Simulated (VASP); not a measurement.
# AlGaN2: band structure with HSE06

AlGaN2:

```
CELL_PARAMETERS angstrom
3.14504 0.00000 0.00000
-1.57252 2.72369 0.00000
0.00000 0.00000 5.09353
ATOMIC_POSITIONS crystal
Ga 0.66667 0.33333 0.50183
Al 0.33333 0.66667 0.99962
N 0.66667 0.33333 0.88647
N 0.33333 0.66667 0.37208
```

The cell comes from a database or a generator and needn't be the stable form of this composition.

```
Program                            : VASP 6.6.1
Task                               : band structure
Functional                         : HSE06
Potentials or basis                : VASP PAW PBE potentials, release 64 (Ga_d, Al, N)
Cutoff                             : 520 eV
k mesh                             : 7 × 7 × 4
Occupations                        : gaussian, width 0.02 eV
Spin                               : no spin polarisation
Grid for exact exchange (PRECFOCK) : Fast
Screening parameter                : 0.2 1/A
Further INCAR settings             : ALGO = Normal; EDIFF = 1e-06
```

```json
{
  "Pressure": "-0.7 GPa",
  "Largest force": "0.078 eV/Å",
  "Band gap on the k mesh": "4.23 eV, direct",
  "Band gap along the path": "4.23 eV, direct"
}
```

Forces in eV/Å, atoms in the order of the input:
```
Ga   0.000  0.000 -0.078
Al   0.000  0.000  0.067
N    0.000  0.000  0.041
N    0.000  0.000 -0.030
```

Stress tensor (GPa, compression positive):
```
-0.65  0.00  0.00
 0.00 -0.65  0.00
 0.00  0.00 -0.85
```

Levels at the corners of the path, in eV from the valence-band top:
```
point  band 9  band 10  band 11  band 12  band 13  band 14  band 15  band 16  band 17
    Γ   -1.24    -1.24    -0.12     0.00     0.00     4.23     6.99    11.55    12.16
    M   -5.07    -4.17    -2.69    -2.23    -0.96     6.58     7.22     8.36    11.63
    M   -5.07    -4.17    -2.69    -2.23    -0.96     6.58     7.22     8.36    11.57
    K   -5.45    -4.44    -3.09    -2.91    -2.86     6.25     9.90    10.20    10.43
    K   -5.45    -4.44    -3.09    -2.91    -2.86     6.25     9.90    10.20    10.43
    Γ   -1.24    -1.24    -0.12     0.00     0.00     4.23     6.99    11.54    12.16
    Γ   -1.24    -1.24    -0.12     0.00     0.00     4.23     6.99    11.55    12.16
    A   -3.37    -1.04    -1.04    -0.23    -0.23     6.43     7.08    10.64    11.30
    A   -3.37    -1.04    -1.04    -0.23    -0.23     6.43     7.08    10.64    11.29
    L   -6.25    -2.11    -2.04    -1.78    -1.55     5.88     6.39     9.41    10.56
    L   -6.25    -2.11    -2.04    -1.78    -1.55     5.88     6.39     9.41    10.56
    H   -5.45    -4.52    -4.29    -1.45    -1.17     8.16     8.41     8.71     9.13
    H   -5.45    -4.52    -4.29    -1.45    -1.17     8.16     8.41     8.71     9.13
    A   -3.37    -1.04    -1.04    -0.23    -0.23     6.43     7.08    10.64    11.29
    L   -6.25    -2.11    -2.04    -1.78    -1.55     5.88     6.39     9.41    10.56
    M   -5.07    -4.17    -2.69    -2.23    -0.96     6.58     7.22     8.36    11.57
    K   -5.45    -4.44    -3.09    -2.91    -2.86     6.25     9.90    10.20    10.43
    H   -5.45    -4.52    -4.29    -1.45    -1.17     8.16     8.41     8.71     9.13
```

It took 93 min on 1 thread of Intel(R) Xeon(R) 6975P-C (Granite Rapids) (shared host), peak memory 0.37 GiB.

Caveat: the PAW data sets were made with another functional, which shifts forces and pressure a little.
